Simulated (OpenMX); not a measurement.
# TiP (C2/m) in OpenMX: notebook

One crystal, TiP, is run at these levels: PBE, PBE+D3, PBE+D3(BJ), PBE+D4; tasks: single point.

Everything below comes from runs of OpenMX 3.8.5. Logs are shortened: lines on timing, memory, paths and dates and some standing lists are left out, and cuts for length are marked.

### 1 Starting point

It takes space group C2/m (No. 12, monoclinic). Conventional cell: a = 4.308 Å, b = 3.858 Å, c = 4.693 Å, α = 90.00°, β = 114.93°, γ = 90.00°. Ti (site symmetry 2/m) is surrounded by 2 P at 2.35 Å. P (site symmetry 2/m) has 2 Ti at 2.35 Å as nearest neighbours.

The cell was built by a generator and needn't be a form met in nature.

### 2 Single point, PBE

run.py reads:

```python
from ase.io import read
from ase.calculators.openmx import OpenMX

atoms = read('TiP.xyz')

def calculator():
    omx = OpenMX(
        label='TiP',
        command='openmx',
        nohup=True,
        xc='GGA-PBE',
        kpts=(7, 7, 5),
        system_currentdirectory='./',
        data_path='./DFT_DATA13',
        level_of_fileout=0,
        definition_of_atomic_species=[['Ti', 'Ti7.0-s3p2d2', 'Ti_PBE13'], ['P', 'P7.0-s2p2d1f1', 'P_PBE13']],
        atoms_speciesandcoordinates_unit='Ang',
        atoms_speciesandcoordinates=[['1', 'Ti', '0', '0', '0', 6.0, 6.0], ['2', 'P', '0', '0', '0', 2.5, 2.5]],
        scf_spinpolarization='off',
        scf_electronictemperature=580.226,
        scf_energycutoff=400.0,
        scf_maxiter=100,
        scf_eigenvaluesolver='band',
        scf_mixing_type='rmm-diisk',
        scf_init_mixing_weight=0.05,
        scf_min_mixing_weight=0.001,
        scf_max_mixing_weight=0.3,
        scf_mixing_history=25,
        scf_mixing_startpulay=8,
        scf_criterion=1e-08,
    )
    return omx

atoms.calc = calculator()
print('stress_eV_A3', atoms.get_stress().round(8).tolist())
print('forces_eV_A', atoms.get_forces().round(6).tolist())
print('energy_eV', round(atoms.get_potential_energy(), 6))
```

TiP.xyz reads:

```xyz
2
Lattice="2.1538468100 -1.9290511400 0.0000000000 2.1538468100 1.9290511400 0.0000000000 -1.9781149900 0.0000000000 4.2561098100" Properties=species:S:1:pos:R:3 pbc="T T T"
Ti     0.0000000000      0.0000000000      0.0000000000
P     -0.9890574950      0.0000000000      2.1280549050
```

Potentials or basis: OpenMX 2013 PBE set, Ti7.0-s3p2d2, P7.0-s2p2d1f1, grid cutoff 400 Ry.

The run is started by

```sh
$ python run.py > run.log
```

Log:

```text
Required cutoff energy (Ryd) for 3D-grids = 400.0000
      Used cutoff energy (Ryd) for 3D-grids = 375.5917, 375.5917, 381.4314
  Num. of grids of a-, b-, and c-axes = 32, 32, 50

  Num.Grid1.    32
  Num.Grid2.    32
  Num.Grid3.    50

  Cell_Volume =    238.670025730177 (Bohr^3)
  GridVol     =      0.004661523940 (Bohr^3)
  Cell vectors (bohr) of the grid cell (gtv)
    gtv_a =  0.127193134134, -0.113918064767,  0.000000000000
    gtv_b =  0.127193134134,  0.113918064767,  0.000000000000
    gtv_c = -0.074761906100,  0.000000000000,  0.160857626364
    |gtv_a| =  0.170749579358
    |gtv_b| =  0.170749579358
    |gtv_c| =  0.177382407705

***********************************************************

***********************************************************
                  SCF history at MD= 1
***********************************************************

   SCF=   1  NormRD=  1.000000000000  Uele= -16.324053866619
   SCF=   2  NormRD=  0.825612896650  Uele= -16.339793314473
   SCF=   3  NormRD=  0.676473626678  Uele= -16.374211516706
   SCF=   4  NormRD=  0.456847476097  Uele= -16.399835006925
   SCF=   5  NormRD=  0.310940790757  Uele= -16.398167656970
   SCF=   6  NormRD=  0.214761223194  Uele= -16.400967974265
   SCF=   7  NormRD=  0.149101208934  Uele= -16.399600402875
   SCF=   8  NormRD=  0.104377897697  Uele= -16.399090982693
   SCF=   9  NormRD=  0.008644703340  Uele= -16.394380459367
   SCF=  10  NormRD=  0.020980464879  Uele= -16.400902949294
   SCF=  11  NormRD=  0.001375707109  Uele= -16.395219511349
   SCF=  12  NormRD=  0.000228981378  Uele= -16.395440596354
   SCF=  13  NormRD=  0.000063056015  Uele= -16.395417963225
   SCF=  14  NormRD=  0.000004610909  Uele= -16.395428505540
   SCF=  15  NormRD=  0.000000402384  Uele= -16.395429603267
   SCF=  16  NormRD=  0.000000071642  Uele= -16.395429492784
   SCF=  17  NormRD=  0.000000005054  Uele= -16.395429482232
   SCF=  18  NormRD=  0.000000000602  Uele= -16.395429483134

***********************************************************
        Total energy (Hartree) at MD = 1
***********************************************************

  Uele.        -16.395429483134

  Ukin.         26.561194721534
  UH0.        -750.192697210225
  UH1.           0.010590875241
  Una.         -37.709222082971
  Unl.           6.848427049705
  Uxc0.         -5.312514930540
  Uxc1.         -5.312514930540
  Ucore.       698.910744492223
  Uhub.          0.000000000000
  Ucs.           0.000000000000
  Uzs.           0.000000000000
  Uzo.           0.000000000000
  Uef.           0.000000000000
  UvdW           0.000000000000
  Utot.        -66.195992015572

  Note:
[... 19 lines left out ...]
  (see also PRB 72, 045121(2005) for the energy contributions)

  Chemical potential (Hartree)      -0.206897340113

***********************************************************
           Eigenvalues (Hartree) of SCF KS-eq.
***********************************************************

   Chemical Potential (Hatree) =  -0.20689734011293
   Number of States            =  17.00000000000010
   Eigenvalues
              Up-spin           Down-spin

   kloop=0
   k1=  -0.42857 k2=  -0.42857 k3=  -0.40000

    1   -2.29404918170480  -2.29404918170480
    2   -1.42974867639881  -1.42974867639881
    3   -1.42955255726777  -1.42955255726777
    4   -1.42483763168081  -1.42483763168081
    5   -0.50585404880618  -0.50585404880618
    6   -0.36268384479977  -0.36268384479977
[... 8 lines left out ...]
   15    0.02882897536614   0.02882897536614
   16    0.06589828276211   0.06589828276211
   [... 23 higher levels ...]

   kloop=1
   k1=  -0.42857 k2=  -0.42857 k3=  -0.20000

    1   -2.29395460735718  -2.29395460735718
    2   -1.43004612171699  -1.43004612171699
    3   -1.42981013247407  -1.42981013247407
    4   -1.42492416508799  -1.42492416508799
    5   -0.51700746046199  -0.51700746046199
    6   -0.34494164705954  -0.34494164705954
[... 8 lines left out ...]
   15    0.05331847771643   0.05331847771643
   16    0.11706047843936   0.11706047843936
   [... 23 higher levels ...]

   [... 120 further k-points ...]

   kloop=122
   k1=   0.00000 k2=  -0.00000 k3=   0.00000

    1   -2.29688350930242  -2.29688350930242
    2   -1.42828164864627  -1.42828164864627
    3   -1.42040982035312  -1.42040982035312
    4   -1.41668398400134  -1.41668398400134
    5   -0.67020982462907  -0.67020982462907
    6   -0.32299943467457  -0.32299943467457
[... 8 lines left out ...]
   15    0.11466553856551   0.11466553856551
   16    0.22282418449989   0.22282418449989
   [... 23 higher levels ...]

***********************************************************
                   Mulliken populations
***********************************************************

  Total spin moment (muB)   0.000000000

                    Up spin      Down spin     Sum           Diff
      1   Ti      5.947516941  5.947516941  11.895033882   0.000000000
      2    P      2.552483059  2.552483059   5.104966118   0.000000000

 Sum of MulP: up   =     8.50000 down          =     8.50000
              total=    17.00000 ideal(neutral)=    17.00000

  Decomposed Mulliken populations

    1   Ti          Up spin      Down spin     Sum           Diff
            multiple
  s           0    1.001648010  1.001648010   2.003296019   0.000000000
   sum over m      1.001648010  1.001648010   2.003296019   0.000000000
  s           1    0.254753833  0.254753833   0.509507666   0.000000000
   sum over m      0.254753833  0.254753833   0.509507666   0.000000000
  s           2    0.007759554  0.007759554   0.015519108   0.000000000
   sum over m      0.007759554  0.007759554   0.015519108   0.000000000
   sum over m+mul  1.264161397  1.264161397   2.528322793   0.000000000
  px          0    0.985895435  0.985895435   1.971790871   0.000000000
  py          0    0.988029264  0.988029264   1.976058528   0.000000000
  pz          0    0.991151418  0.991151418   1.982302837   0.000000000
   sum over m      2.965076117  2.965076117   5.930152235   0.000000000
  px          1    0.088702081  0.088702081   0.177404161   0.000000000
  py          1    0.089032688  0.089032688   0.178065376   0.000000000
  pz          1    0.102259111  0.102259111   0.204518222   0.000000000
   sum over m      0.279993880  0.279993880   0.559987759   0.000000000
   sum over m+mul  3.245069997  3.245069997   6.490139994   0.000000000
  d3z^2-r^2   0    0.406490165  0.406490165   0.812980329   0.000000000
  dx^2-y^2    0    0.241251588  0.241251588   0.482503176   0.000000000
  dxy         0    0.362307254  0.362307254   0.724614508   0.000000000
  dxz         0    0.247339892  0.247339892   0.494679784   0.000000000
  dyz         0    0.195372732  0.195372732   0.390745463   0.000000000
   sum over m      1.452761630  1.452761630   2.905523260   0.000000000
  d3z^2-r^2   1   -0.001329046 -0.001329046  -0.002658093   0.000000000
  dx^2-y^2    1   -0.005766911 -0.005766911  -0.011533822   0.000000000
  dxy         1   -0.000982405 -0.000982405  -0.001964810   0.000000000
  dxz         1   -0.001872634 -0.001872634  -0.003745268   0.000000000
  dyz         1   -0.004525087 -0.004525087  -0.009050173   0.000000000
   sum over m     -0.014476083 -0.014476083  -0.028952166   0.000000000
   sum over m+mul  1.438285547  1.438285547   2.876571094   0.000000000

    2    P          Up spin      Down spin     Sum           Diff
            multiple
  s           0    0.856635636  0.856635636   1.713271272   0.000000000
   sum over m      0.856635636  0.856635636   1.713271272   0.000000000
  s           1    0.004984226  0.004984226   0.009968451   0.000000000
   sum over m      0.004984226  0.004984226   0.009968451   0.000000000
   sum over m+mul  0.861619862  0.861619862   1.723239723   0.000000000
  px          0    0.481923569  0.481923569   0.963847138   0.000000000
  py          0    0.489025916  0.489025916   0.978051831   0.000000000
  pz          0    0.586921574  0.586921574   1.173843149   0.000000000
   sum over m      1.557871059  1.557871059   3.115742118   0.000000000
  px          1   -0.004358878 -0.004358878  -0.008717755   0.000000000
  py          1   -0.004962936 -0.004962936  -0.009925873   0.000000000
  pz          1    0.005726723  0.005726723   0.011453447   0.000000000
   sum over m     -0.003595090 -0.003595090  -0.007190181   0.000000000
   sum over m+mul  1.554275969  1.554275969   3.108551937   0.000000000
  d3z^2-r^2   0    0.031517407  0.031517407   0.063034815   0.000000000
  dx^2-y^2    0    0.017951020  0.017951020   0.035902039   0.000000000
  dxy         0    0.043163868  0.043163868   0.086327737   0.000000000
  dxz         0    0.028976939  0.028976939   0.057953878   0.000000000
  dyz         0    0.028149879  0.028149879   0.056299759   0.000000000
   sum over m      0.149759113  0.149759113   0.299518227   0.000000000
   sum over m+mul  0.149759113  0.149759113   0.299518227   0.000000000
  f5z^2-3r^2  0   -0.001915722 -0.001915722  -0.003831444   0.000000000
  f5xz^2-xr^2 0   -0.004902109 -0.004902109  -0.009804218   0.000000000
  f5yz^2-yr^2 0    0.003354021  0.003354021   0.006708042   0.000000000
  fzx^2-zy^2  0   -0.001265480 -0.001265480  -0.002530961   0.000000000
  fxyz        0   -0.001624014 -0.001624014  -0.003248028   0.000000000
  fx^3-3*xy^2 0   -0.001509644 -0.001509644  -0.003019288   0.000000000
  f3yx^2-y^3  0   -0.005308936 -0.005308936  -0.010617872   0.000000000
   sum over m     -0.013171884 -0.013171884  -0.026343769   0.000000000
   sum over m+mul -0.013171884 -0.013171884  -0.026343769   0.000000000

***********************************************************
       xyz-coordinates (Ang) and forces (Hartree/Bohr)
***********************************************************

<coordinates.forces
  2
    1    Ti     0.00000   0.00000   0.00000   0.000000000036 -0.000000000000 -0.000000000053
    2     P    -0.98906   0.00000   2.12805  -0.000000000036 -0.000000000000  0.000000000053
coordinates.forces>

***********************************************************
       Fractional coordinates of the final structure
***********************************************************

     1     Ti     0.00000000000000   0.00000000000000   0.00000000000000
     2      P    -0.00000000000000  -0.00000000000000   0.50000000000000
```

Run time: 2.6 min. Hardware: 1 thread of Intel Xeon 6975P-C (Granite Rapids), shared host; peak memory 0.64 GiB.

Results:

| Quantity | Value |
| --- | --- |
| Free energy | -1801.3036 eV |
| Pressure | -2.7 GPa |
| Band gap on the k mesh | none (metal or under the smearing width) |
| Mulliken charges | Ti +0.10; P -0.10 e |

Caveat: Mulliken charges move with the basis; the basis of atomic orbitals isn't converged, which shifts pressures, moduli and gaps.

### 3 Single point, PBE+D3

Changes to run.py since step 2:

```diff
@@ -2,2 +2,4 @@
 from ase.calculators.openmx import OpenMX
+from ase.calculators.mixing import SumCalculator
+from dftd3.ase import DFTD3
 
@@ -31,3 +33,3 @@
     )
-    return omx
+    return SumCalculator([omx, DFTD3(method='pbe', damping='d3zero')])
 
@@ -37 +39,2 @@
 print('energy_eV', round(atoms.get_potential_energy(), 6))
+print('dispersion_eV', round(atoms.calc.mixer.calcs[1].get_potential_energy(atoms), 6))
```

TiP.xyz is that of step 2.

Potentials or basis: OpenMX 2013 PBE set, Ti7.0-s3p2d2, P7.0-s2p2d1f1, grid cutoff 400 Ry.

The run is started by

```sh
$ python run.py > run.log
```

Log:

```text
Required cutoff energy (Ryd) for 3D-grids = 400.0000
      Used cutoff energy (Ryd) for 3D-grids = 375.5917, 375.5917, 381.4314
  Num. of grids of a-, b-, and c-axes = 32, 32, 50

  Num.Grid1.    32
  Num.Grid2.    32
  Num.Grid3.    50

  Cell_Volume =    238.670025730177 (Bohr^3)
  GridVol     =      0.004661523940 (Bohr^3)
  Cell vectors (bohr) of the grid cell (gtv)
    gtv_a =  0.127193134134, -0.113918064767,  0.000000000000
    gtv_b =  0.127193134134,  0.113918064767,  0.000000000000
    gtv_c = -0.074761906100,  0.000000000000,  0.160857626364
    |gtv_a| =  0.170749579358
    |gtv_b| =  0.170749579358
    |gtv_c| =  0.177382407705

***********************************************************

[... 206 lines left out ...]
  d3z^2-r^2   0    0.031517407  0.031517407   0.063034815   0.000000000
  dx^2-y^2    0    0.017951020  0.017951020   0.035902039   0.000000000
  dxy         0    0.043163868  0.043163868   0.086327737   0.000000000
  dxz         0    0.028976939  0.028976939   0.057953878   0.000000000
  dyz         0    0.028149879  0.028149879   0.056299759   0.000000000
   sum over m      0.149759113  0.149759113   0.299518227   0.000000000
   sum over m+mul  0.149759113  0.149759113   0.299518227   0.000000000
  f5z^2-3r^2  0   -0.001915722 -0.001915722  -0.003831444   0.000000000
  f5xz^2-xr^2 0   -0.004902109 -0.004902109  -0.009804218   0.000000000
  f5yz^2-yr^2 0    0.003354021  0.003354021   0.006708042   0.000000000
  fzx^2-zy^2  0   -0.001265480 -0.001265480  -0.002530961   0.000000000
  fxyz        0   -0.001624014 -0.001624014  -0.003248028   0.000000000
  fx^3-3*xy^2 0   -0.001509644 -0.001509644  -0.003019288   0.000000000
  f3yx^2-y^3  0   -0.005308936 -0.005308936  -0.010617872   0.000000000
   sum over m     -0.013171884 -0.013171884  -0.026343769   0.000000000
   sum over m+mul -0.013171884 -0.013171884  -0.026343769   0.000000000

***********************************************************
       xyz-coordinates (Ang) and forces (Hartree/Bohr)
***********************************************************

<coordinates.forces
  2
    1    Ti     0.00000   0.00000   0.00000   0.000000000036 -0.000000000000 -0.000000000053
    2     P    -0.98906   0.00000   2.12805  -0.000000000036 -0.000000000000  0.000000000053
coordinates.forces>

***********************************************************
       Fractional coordinates of the final structure
***********************************************************

     1     Ti     0.00000000000000   0.00000000000000   0.00000000000000
     2      P    -0.00000000000000  -0.00000000000000   0.50000000000000
```

run.log:

```text
stress_eV_A3 [0.00197524, 0.11646551, -0.00262937, 0.0, 0.09659359, -1.84e-06]
forces_eV_A [[0.0, -0.0, -0.0], [-0.0, 0.0, 0.0]]
energy_eV -1801.966188
dispersion_eV -0.681496
```

Wall time 2.4 min (1 thread of Intel Xeon 6975P-C (Granite Rapids), shared host); peak memory 0.64 GiB.

Results:

```
Free energy                : -1801.9851 eV
Pressure                   : -6.2 GPa
Band gap on the k mesh     : none (metal or under the smearing width)
Mulliken charges           : Ti +0.10; P -0.10 e
Dispersion energy per atom : -0.341 eV
```

Caveat: Mulliken charges move with the basis; the basis of atomic orbitals isn't converged, which shifts pressures, moduli and gaps; pairwise dispersion overbinds metals, which lowers pressure and volume.

### 4 Single point, PBE+D3(BJ)

Changes to run.py since step 3:

```diff
@@ -33,3 +33,3 @@
     )
-    return SumCalculator([omx, DFTD3(method='pbe', damping='d3zero')])
+    return SumCalculator([omx, DFTD3(method='pbe', damping='d3bj')])
```

TiP.xyz is that of step 3.

The run is started by

```sh
$ python run.py > run.log
```

It took 2.5 min on 1 thread of Intel Xeon 6975P-C (Granite Rapids), shared host; peak memory 0.64 GiB.

The run converged. Its results:

* Free energy: -1802.2890 eV
* Pressure: -7.3 GPa
* Band gap on the k mesh: none (metal or under the smearing width)
* Mulliken charges: Ti +0.10; P -0.10 e
* Dispersion energy per atom: -0.493 eV

Levels at points of the mesh, in eV from the Fermi level:
```csv
k point,band 7,band 8,band 9,band 10,band 11,band 12
"(0.00, 0.00, 0.00)",-2.26,-0.82,1.37,1.44,2.55,2.70
```

Caveat: Mulliken charges move with the basis; the basis of atomic orbitals isn't converged, which shifts pressures, moduli and gaps; pairwise dispersion overbinds metals, which lowers pressure and volume.

### 5 Single point, PBE+D4

Changes to run.py since step 4:

```diff
@@ -3,3 +3,3 @@
 from ase.calculators.mixing import SumCalculator
-from dftd3.ase import DFTD3
+from dftd4.ase import DFTD4
 
@@ -33,3 +33,3 @@
     )
-    return SumCalculator([omx, DFTD3(method='pbe', damping='d3bj')])
+    return SumCalculator([omx, DFTD4(method='pbe')])
```

TiP.xyz is that of step 4.

The run is started by

```sh
$ python run.py > run.log
```

It took 2.4 min on 1 thread of Intel Xeon 6975P-C (Granite Rapids), shared host; peak memory 0.64 GiB.

It converged, with:

```yaml
Free_energy: -1801.9162 eV
Pressure: -5.3 GPa
Band_gap_on_the_k_mesh: none (metal or under the smearing width)
Mulliken_charges: Ti +0.10; P -0.10 e
Dispersion_energy_per_atom: -0.306 eV
```

Levels at points of the mesh, in eV from the Fermi level:
```csv
k point,band 7,band 8,band 9,band 10,band 11,band 12
"(0.00, 0.00, 0.00)",-2.26,-0.82,1.37,1.44,2.55,2.70
```

Caveat: Mulliken charges move with the basis; the basis of atomic orbitals isn't converged, which shifts pressures, moduli and gaps; pairwise dispersion overbinds metals, which lowers pressure and volume.

### 6 Summary

| level | gap on the mesh (eV) | pressure (GPa) |
| --- | --- | --- |
| PBE | none | -2.7 |
| PBE+D3 | none | -6.2 |
| PBE+D3(BJ) | none | -7.3 |
| PBE+D4 | none | -5.3 |

Alike in all rows: task single point; potentials or basis OpenMX 2013 PBE set, Ti7.0-s3p2d2, P7.0-s2p2d1f1, grid cutoff 400 Ry; no spin polarisation; cell as given; k mesh 7 × 7 × 5; smearing fermi-dirac 0.05 eV.

Caveats: the basis of atomic orbitals isn't converged, which shifts pressures, moduli and gaps; pairwise dispersion overbinds metals, which lowers pressure and volume (some runs).

Absolute energies hang on the potentials; compare differences alone.
